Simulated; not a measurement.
# Formation energy of SrHg

```
CELL_PARAMETERS angstrom
4.01554 0.00000 0.00000
0.00000 4.01554 0.00000
0.00000 0.00000 4.01554
ATOMIC_POSITIONS crystal
Sr 0.50000 0.50000 0.50000
Hg 0.00000 0.00000 0.00000
```

The cell comes from a relaxation on PAW files under the same functional, begun from a database entry that needn't be the ground state.

All numbers are PBE results (scalar-relativistic) from the program, with a Γ-centred 11×11×11 k mesh, Fermi–Dirac smearing of 0.05 eV, no spin polarisation. Methods: LAPW: all electrons, basis error target 0.5 meV/atom; PAW: frozen-core files, cutoff 420 eV.

The elements are taken as Hg alpha-Hg, Sr fcc, each relaxed on PAW files under the same functional and computed by the same method as the compound; zero-point and thermal terms are left out.

Spin–orbit coupling is left out, which matters for the heavy atoms.

(1) Give the formation energy by each method, with the residual pressure at this cell and the LAPW gap.

(2) Give the LAPW value for one formula unit in kJ/mol.

Answers

(1) 

| method | ΔE(formation) (eV/atom) | P at this cell (GPa) | gap (eV) |
| --- | --- | --- | --- |
| LAPW | -0.544 | 0.02 | 0.00 |
| PAW | -0.544 | 0.03 | – |

(2) -0.544 eV/atom × 2 atoms × 96.485 kJ/(mol·eV) = -105.0 kJ/mol, at zero temperature and without zero-point motion.

Run times: of two timed runs behind this (inputs of 2 atoms), the shorter needed 3.5 s of wall time and the longer 16 s, on one thread of Intel Xeon Platinum 8581C (Emerald Rapids). Launch command: `dft run input.yaml --threads 1 --pin off --max-ram 2048MiB --backend cpu --events-out ev --progress --plain --runs-dir out`. The hosts were shared with other jobs. The program was a development build.
